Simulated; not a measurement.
# Quasiparticle gap of InGaP2 (quasi-random alloy, started on the GaP lattice) (Cm)

Wanted: the gap of InGaP2 (quasi-random alloy, started on the GaP lattice) (Cm) with a many-body correction, and the time that it takes.

Method: LDA, then G0W0 on it, plane waves, PAW.

### 1. Set-up

It takes space group Cm (No. 8, monoclinic). Conventional cell: a = 11.226 Å, b = 15.845 Å, c = 9.700 Å, α = 90.00°, β = 125.25°, γ = 90.00°. Nearest to Ga lie 4 P at 2.35 to 2.37 Å. Nearest to In lie 4 P at 2.49 to 2.52 Å. Nearest to Ga lie 4 P at 2.34 to 2.38 Å. Nearest to Ga lie 4 P at 2.33 to 2.38 Å. In has 4 P at 2.50 to 2.53 Å nearest. It derives from GaP. Farther neighbours are not listed.

The structure was relaxed with LDA. The runs that relaxed it are not among those shown. The default PAW set here is soft_2. Its files were made with PBE.

### 2. The LDA band structure

Levels along a band path and on the mesh show where this functional puts the band edges.

This step: DFT, LDA, plane waves, PAW.

Contents of input.yaml:

```yaml
crystal:
  lattice:
    - [-5.6130549752, 5.5981822514, -5.6056182836]
    - [5.6204910074, 5.6047403654, 5.6047403654]
    - [5.605618943, -5.5973043332, -5.5973043332]
  atoms:
    - { symbol: Ga, position: [-0.0054710666, 0.0050227877, 8.50269e-05] }
    - { symbol: In, position: [0.2458043675, 0.4952552185, 0.2501953348] }
    - { symbol: Ga, position: [0.5092778129, 0.0043551591, 0.5033087582] }
    - { symbol: In, position: [0.75, 0.4966655556, 0.7459169999] }
    - { symbol: Ga, position: [0.75, 0.2420180481, -0.0008851721] }
    - { symbol: In, position: [0.0006639324, 0.7506134786, 0.2506265471] }
    - { symbol: In, position: [0.2471090947, 0.2511115856, 0.4965537727] }
    - { symbol: Ga, position: [0.5054710666, 0.7604938542, 0.7555560934] }
    - { symbol: In, position: [0.4993360676, 0.4999495462, -3.73853e-05] }
    - { symbol: Ga, position: [0.75, 0.008398524, 0.2486233767] }
    - { symbol: Ga, position: [-0.0029545355, 0.4915567649, 0.4965528288] }
    - { symbol: In, position: [0.2541956325, -0.000549149, 0.7543909672] }
    - { symbol: In, position: [0.2528909053, 0.7540024909, -0.000555322] }
    - { symbol: Ga, position: [0.5029545355, 0.2445113004, 0.2495073643] }
    - { symbol: In, position: [0.75, 0.75398478, 0.5036522801] }
    - { symbol: Ga, position: [-0.0092778129, 0.2450773462, 0.7440309453] }
    - { symbol: P, position: [-0.0135417499, 0.2398138465, -0.0137373304] }
    - { symbol: P, position: [0.267091908, 0.763310225, 0.2642839554] }
    - { symbol: P, position: [0.4978851478, 0.2363452156, 0.4870373358] }
    - { symbol: P, position: [0.75, 0.7608414975, 0.7633076063] }
    - { symbol: P, position: [0.75, 0.4816554363, -0.0023003626] }
    - { symbol: P, position: [-0.0152269076, 0.0009812383, 0.2374682674] }
    - { symbol: P, position: [0.254044227, 0.517224154, 0.5175332384] }
    - { symbol: P, position: [0.5135417499, 0.0033555964, 0.7498044195] }
    - { symbol: P, position: [0.5152269076, 0.7662081459, 0.0026951749] }
    - { symbol: P, position: [0.75, 0.2494365846, 0.2467203998] }
    - { symbol: P, position: [-0.0001721603, 0.7352307995, 0.5030468265] }
    - { symbol: P, position: [0.232908092, 0.246218317, 0.7471920473] }
    - { symbol: P, position: [0.245955773, 0.0131799271, 0.0134890115] }
    - { symbol: P, position: [0.5001721603, 0.4854029597, 0.2532189867] }
    - { symbol: P, position: [0.75, 0.0098686977, 0.4935658198] }
    - { symbol: P, position: [0.0021148522, 0.4884600678, 0.739152188] }
kpoints:
  mp_grid: { grid: [4, 4, 4] }
  band_path:
    path:
      - [[0.0, 0.0, 0.0], [0.5, 0.0, 0.0]]
      - [[0.0, 0.5, 0.0], [0.0, 0.0, 0.0], [0.0, 0.0, 0.5]]
      - [[0.5, 0.5, 0.5], [0.0, 0.0, 0.0]]
    npoints: 10
hamiltonian:
  xc: lda
scf:
  occupations: { method: fermi_dirac, width: 0.02 }
  n_extra_bands: 14
output:
  eigenvalues: true
  write_density: true
  write_potential: true
  elf: true
  volumetric_format: npy
```

Run with:

```sh
dft run input.yaml --threads 3 --pin off --max-ram 92160MiB --backend cuda --events-out ev --progress --plain --runs-dir out --devices 1 --max-vram 13GiB  # rebuilt from the run's record
```

Numbers of over 12 decimals in the logs are rounded to 6 here.

What it wrote:

```text
scf.n_extra_bands = 14 over 144 filled bands (N_el = 288.0): the run solves 158 bands
GPUs: using 1 of 1 available (devices: 1).
Engine: dft, x86_64-unknown-linux-gnu
Pseudopotentials: kind: paw
Pseudopotential: Ga, paw, valence charge 13, recommended cutoff 420 eV (normal), Ga.paw
Pseudopotential: In, paw, valence charge 13, recommended cutoff 420 eV (normal), In.paw
Pseudopotential: P, paw, valence charge 5, recommended cutoff 420 eV (normal), P.paw
Functional definition: SPW92
  exchange = slater_x
  correlation = pw_c
device memory: the entry about to start is reckoned to put 9.7 GiB on a device that reports 19.2 GiB free (of which the cap on the GPU budget leaves the run 13.0 GiB)
GPU FFT provider: cuFFT
GPU libraries: cuBLAS 13.8.2, cuFFT 12.4.0, cuSOLVER 12.3.4
Crystal: 32 atoms, lattice volume = 704.469 Å³
Basis set: ecut = 420 eV, 13811 PW (Γ)
Bands: 158, of which v1, the nominal top of the filled ones, is band 144 counted from 1 (143 counted from 0)
Symmetry: 2 space group operations
Space group: Cm (ITA 8), of the structure as read, at distance tolerance 8.9e-5 Å
k-points: 24 of 64 (time reversal used)
Non-local potential: Ga, projectors of the file, l = 0: 2, l = 1: 2, l = 2: 3, l = 3: 1
Non-local potential: In, projectors of the file, l = 0: 2, l = 1: 2, l = 2: 2, l = 3: 2
Non-local potential: P, projectors of the file, l = 0: 2, l = 1: 2, l = 2: 2
PAW form: soft (Blöchl's): semilocal exchange-correlation on the pseudo side does not see the compensation charge
PAW frozen core: Ga, regenerated for the run's functional, and the local potential with it (the file was generated under x = pbe(κ = 0.804, μ = 0.219515), c = pbe(β = 0.066725))
PAW frozen core: In, regenerated for the run's functional, and the local potential with it (the file was generated under x = pbe(κ = 0.804, μ = 0.219515), c = pbe(β = 0.066725))
PAW frozen core: P, regenerated for the run's functional, and the local potential with it (the file was generated under x = pbe(κ = 0.804, μ = 0.219515), c = pbe(β = 0.066725))
PAW one-centre angular grid: Ga, 590 points (default); XC on 64 Gauss nodes
PAW one-centre angular grid: In, 590 points (default); XC on 64 Gauss nodes
PAW one-centre angular grid: P, 110 points (default); XC on 64 Gauss nodes
Initial density: superposition of atomic densities (neutral atoms: chi_scale 0, normalization atom), corrected by the library's trained network
Initial wavefunctions: pseudopotential atomic-orbital guess
GPU buffer pool allocated for 373248 grid points (all kernels)
GPU transforms: local potential and band sums: pruned to the plane-wave sphere, on 72×72×72
Functional: x = slater, c = lda
SCF iter   1: F=—  HF=-84938.116679 eV  |F-HF|=—  |Δ(HF+E_count)|=         —  Δρ=7.57e-3  dr2=3.79e-1  ethr=1.77e-3  ⟨swp⟩=8.7  Hψ=17920  notcnv=0
preconditioner: auto → Resta (q_TF=auto, 2.350 Å⁻¹)  ε∞=4.5  [insulator: Δε(μ)=0.986 eV  Ē_g=12.691 eV  σ=0.020 eV  W_gap=1.00  n_scr=140 (ndim 8)  ℏωp=23.7 eV  f_vac=0.011  D(μ)=0.00/eV (n_scr^D=0)  ε∞_Penn≈4.5]
SCF iter   2: F=—  HF=-84937.994689 eV  |F-HF|=—  |Δ(HF+E_count)|=   1.22e-1  Δρ=3.56e-3  dr2=8.25e-2  ethr=1.32e-4  ⟨swp⟩=2.1  Hψ=5586  notcnv=0  defer=205
SCF iter   3: F=—  HF=-84937.971960 eV  |F-HF|=—  |Δ(HF+E_count)|=   2.27e-2  Δρ=6.17e-4  dr2=2.50e-3  ethr=2.86e-5  ⟨swp⟩=3.4  Hψ=7615  notcnv=0  defer=205
SCF iter   4: F=—  HF=-84937.972964 eV  |F-HF|=—  |Δ(HF+E_count)|=   1.00e-3  Δρ=3.79e-4  dr2=7.95e-4  ethr=8.69e-7  ⟨swp⟩=2.0  Hψ=7115  notcnv=0  defer=205
SCF iter   5: F=—  HF=-84937.970532 eV  |F-HF|=—  |Δ(HF+E_count)|=   2.43e-3  Δρ=9.00e-5  dr2=8.33e-5  ethr=2.76e-7  ⟨swp⟩=2.0  Hψ=7028  notcnv=0  defer=205
SCF iter   6: F=—  HF=-84937.971475 eV  |F-HF|=—  |Δ(HF+E_count)|=   9.42e-4  Δρ=3.00e-5  dr2=7.05e-6  ethr=2.89e-8  ⟨swp⟩=2.0  Hψ=4501  notcnv=0  defer=205
SCF iter   7: F=—  HF=-84937.971475 eV  |F-HF|=—  |Δ(HF+E_count)|=   5.42e-7  Δρ=7.37e-6  dr2=3.90e-7  ethr=2.45e-9  ⟨swp⟩=3.3  Hψ=8372  notcnv=0  defer=205
SCF iter   8: F=-84937.971475 eV  HF=-84937.971475 eV  |F-HF|=4.10e-8  |Δ(HF+E_count)|=   4.86e-8  Δρ=2.28e-6  dr2=4.04e-8  ethr=3.47e-11  ⟨swp⟩=10.7  Hψ=14363  notcnv=0
SCF 1 converged in 8 iterations: F = -84937.971475 eV  dr2 = 4.04e-8
  greatest PAW one-centre occupation: 0.994 electrons in one spin orbital (limit 2), on the Ga atom at site 10 (counted from 0), in its partial waves of l = 2
device memory: the entry about to start is reckoned to put 7.3 GiB on a device that reports 15.1 GiB free (of which the cap on the GPU budget leaves the run 13.0 GiB)
NSCF: frozen V_eff on 43 k-points
SCF converged after 8 iterations
Free energy (F): -84937.971475 eV
Harris-Foulkes:  -84937.971475 eV  (|F-HF|=4.10e-8)
Internal energy: -84937.971475 eV  (E = F + TS)
E sigma→0 (E₀):  -84937.971475 eV
Fermi energy:    7.735616 eV
--- Per-component energies (eV) ---
  E_band       = -878.933300
  E_kinetic    = 4021.101634
  E_local      = -28750.510787  (includes V_loc(G=0)·N_el)
  E_nonlocal   = 6943.539031
  E_hartree    = 12523.843912
  E_xc         = -3241.657872
  E_vxc        = -2257.284512  (∫ρ·V_xc dr)
  E_paw        = -56075.140915  (= ΣΔE_a)
  E_vpaw       = -5883.460202  (= ΣTr[D̂ρ^β])
  E_aug_tail   = -0.000723  (compensation charges beyond the density's cutoff)
  E_ewald      = -20377.127508
  E_core_change = 17.981754  (= ΣΔE_core)
  E_smearing   = -0.000000  (= −TS)
  E_closure    = -0.000000  (closes the sum)
  Σ components = -84937.971475   (vs F -84937.971475, Δ=0.00e0)
--- Band table (eV; the first three rows and the last of 24) ---
  k-point 0: bands = [... 140 lower, 6.3101, 7.1428, 7.2045, 7.2083, 8.2471, 8.6331, 8.6517, 8.6775, ... 10 higher]
  k-point 1: bands = [... 140 lower, 6.2622, 6.5516, 6.8516, 7.1079, 8.9039, 8.9521, 8.9637, 9.0393, ... 10 higher]
  k-point 2: bands = [... 140 lower, 6.0465, 6.1067, 6.8978, 6.9104, 9.2316, 9.2377, 9.4693, 9.4892, ... 10 higher]
  k-point 23: bands = [... 140 lower, 6.1575, 6.1947, 6.3059, 6.3490, 8.4082, 8.4780, 8.6668, 8.7191, ... 10 higher]
```

The job ended after 15 s (1 × NVIDIA H100 80GB HBM3 (shared by 6 runs) with 3 threads of AMD EPYC 7R13 (Zen 3), shared host; peak memory 2 GiB).

Numbers from this step:

```yaml
filled_bands: 144
gap: 1.039 eV
valence_top_at: Γ
conduction_bottom_at: Γ
least_direct_gap: 1.039 eV
```

Over mesh and path the gap is 1.039 eV, in a supercell, where edges may be folded.

Electronic bands along the path, in eV, zero at the top of the highest nominally filled band:

```csv
point,band 141,band 142,band 143,band 144,band 145,band 146,band 147,band 148
Γ,-0.90,-0.07,0.00,0.00,1.04,1.42,1.44,1.47
halfway,-0.96,-0.65,-0.39,-0.06,1.64,1.69,1.80,1.93
X,-1.18,-1.11,-0.38,-0.18,1.87,2.07,2.09,2.40
jump to Y,-1.18,-1.17,-0.40,-0.17,1.83,2.21,2.35,2.39
halfway,-0.98,-0.66,-0.36,-0.07,1.66,1.74,1.75,1.83
Γ,-0.90,-0.07,0.00,0.00,1.04,1.42,1.44,1.47
halfway,-0.95,-0.66,-0.36,-0.10,1.70,1.74,1.76,1.83
Z,-1.16,-1.10,-0.31,-0.30,2.02,2.03,2.26,2.28
jump to R,-1.05,-1.01,-0.90,-0.86,1.20,1.27,1.46,1.51
halfway,-0.62,-0.52,-0.51,-0.51,1.56,1.73,1.78,1.87
Γ,-0.90,-0.07,0.00,0.00,1.04,1.42,1.44,1.47
```

ELF in the ac plane at fractional y = 0.001, with atoms of Ga and In and P within 0.2 Å of it. It is the smooth field of the valence electrons, not physical close to the nuclei.

Ten even steps from '0' (0.00) to '9' (0.89), each cell a mean:
```
024894258730000000000012210
235889998520011221100012222
224678753222345664200012222
111343222224777886300001221
001222101237953687300000000
001221000249710376200000000
001221001279612685100000000
001222222379889973000111100
001222222367998642223554210
001112111135543333567787410
000000000023211136875688510
000000000122100148930177410
000000000122100259810476200
111110000122222379867984100
455420000122222357899853123
788630000112111135664333467
588630000000000013321124886
057620000000000012201026971
167410000000000022200138940
886200123221000122212258976
964224677642000122222246899
433468888862000012221124675
113698336852000000000002331
113794005741000000000002210
```
Columns run along a (9.7 Å), rows up along c (9.7 Å). Atoms in or near the plane, at fractional coordinates: Ga at (0.99, 0.00), Ga at (0.51, 0.50), Ga at (0.75, 0.25), In at (0.25, 0.75), P at (0.98, 0.24), P at (0.51, 0.75), P at (0.25, 0.01), P at (0.75, 0.49).

Valence density in the ac plane at fractional y = 0.001, with atoms of Ga and In and P within 0.2 Å of it. It is the smooth field of the valence electrons, not physical close to the nuclei.

Ten steps, logarithmic in the rise over the least value, from '_' (0 e/Å³) to '@' (32 e/Å³), each cell a mean:
```
%%==::::::::..::::..____________________________::++%%
--......::::::::..______________________________..--==
________....::......__________..________________......
__________..::----::..__......::....__________________
________..--++**++--....::::::::::..__________________
________::++####**--..::::..__::::..__________________
______..::++****==::..::::....::..____________________
________::--==--::......::::::::..____________________
________........______....::::..______________________
________________________..::::::..____..........______
______________________..::++**==::....::::::::..______
______________________..++@@@@++::::::::....::..______
______________________::++%%##--::::::....::::..______
______________________..----::......::::::::..________
______________________......______....::::....________
......______________________________....::::....__....
::::....____________________________..--++++::....::::
..::....__________________________..--##@@##--::::::..
..::..____________________________..==%%@@**::::::::__
::::..____________________________..::====::....::::::
::....________......________________......____....::::
::::..........::::..____________________________....::
**==::....::::::::....__________________________..::==
@@**::::::::__..::..____________________________..==@@
```
Columns run along a (9.7 Å), rows up along c (9.7 Å). Atoms in or near the plane, at fractional coordinates: Ga at (0.99, 0.00), Ga at (0.51, 0.50), Ga at (0.75, 0.25), In at (0.25, 0.75), P at (0.98, 0.24), P at (0.51, 0.75), P at (0.25, 0.01), P at (0.75, 0.49).

(Part 1 of 3 ends here.)

[Paths, hosts, dates, memory and timing lines, banners, echoed tables and standing remarks are left out of the program output.]

[Logs are printed without paths, hosts, clocks, repeated set-up lines and the standing remarks that a program may print on its own settings, such as how far it seeks lower states.]

[Runs of the session that timed out or met a known fault of the program may be left out.]

[Cells called generated may have been cut or substituted from an entry of the Crystallography Open Database or the Materials Project.]

[Hosts, paths, dates, database ids (printed as entryN), source tags and the programs' standing remarks are cut or masked in the printed files.]

[Where an RPA ε∞ is given, it is that of the G0W0 mesh and is not shown converged in it. Names of k-points follow the symmetry that the program found, which can be lower than the space group named. Band edges on a path are those of the sampled points; other points can move an edge, and change direct to indirect where valleys lie close.]

[Hybrid gaps are those of their k-mesh and are not shown converged in it.]
